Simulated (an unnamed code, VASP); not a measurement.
# Bi in VASP and in the unnamed code

The input INCAR:

```
SYSTEM = Bi
PREC     = Accurate       ! precision mode
ENCUT    = 600            ! plane-wave cutoff, eV
EDIFF    = 1E-7           ! SCF threshold, eV
ISMEAR   = 0              ! smearing method
SIGMA    = 0.1            ! smearing width, eV
LREAL    = .FALSE.        ! projectors in reciprocal space
LASPH    = .TRUE.         ! aspherical terms in the spheres
NELM     = 80             ! most SCF steps
ALGO     = Normal         ! electronic algorithm
ISIF     = 3              ! what is computed and relaxed
LWAVE    = .FALSE.        ! write WAVECAR
LCHARG   = .FALSE.        ! write CHGCAR
GGA      = PE             ! functional
IBRION   = 2              ! ionic algorithm
NSW      = 90             ! ionic steps
EDIFFG   = -0.04          ! ionic threshold
```

KPOINTS

```
regular mesh
0
G
  6 6 4
  0 0 0
```

Contents of POSCAR:

```
Bi
1.0
    3.7629691289      0.0000000000      0.0000000000
   -1.8814845645      3.2588268592      0.0000000000
    0.0000000000      0.0000000000      6.1074981812
Bi
2
Direct
    0.3333333333      0.6666666667      0.2500000000
    0.6666666667      0.3333333333      0.7500000000
```

Input for the unnamed code:

```yaml
crystal:
  lattice:
    - [3.7629691289, 0.0, 0.0]
    - [-1.8814845645, 3.2588268592, 0.0]
    - [0.0, 0.0, 6.1074981812]
  atoms:
    - { symbol: Bi, position: [0.3333333333, 0.6666666667, 0.25] }
    - { symbol: Bi, position: [0.6666666667, 0.3333333333, 0.75] }
basis:
  ecutwfc: 420
kpoints:
  mp_grid: { grid: [6, 6, 4] }
hamiltonian:
  xc: pbe
scf:
  occupations: { method: gaussian, width: 0.1 }
  lower_state_search: "off"
output:
  forces: true
  stress: true
  eigenvalues: true
relax:
  adjacent_minimum: "off"
  f_tol: 0.04
  max_steps: 70
  cell: { stress_tol: 0.4 }
```

Alike in both runs: task relaxation of cell and atoms; functional PBE; k mesh 6 × 6 × 4; occupations gaussian, width 0.1 eV; no spin polarisation.

```csv
,VASP,unnamed code
version,VASP 6.6.1,unnamed code
potentials or method,"VASP PAW PBE potentials, release 64 (Bi_d)","scalar-relativistic, plane waves, PAW"
plane-wave cutoff (eV),600,420
valence electrons in the cell,30,30
```

```tsv
	VASP	unnamed code	unnamed code less VASP
gap on the k mesh at the Fermi level, each at its own relaxed structure (eV)	none	none	-
relaxed volume (Å³/atom)	31.44	31.37	-0.067
relaxed cell length with the largest relative difference (Å)	3.512	3.508	-0.0042
energy change over the relaxation (meV/atom)	-148	-148	-0.1
```

A gap of «none» marks a metal or a gap that the smearing closes.

Caveats: the volume moved by over 15 % (VASP); spin-orbit coupling is left out, which moves the levels of the heavy elements.
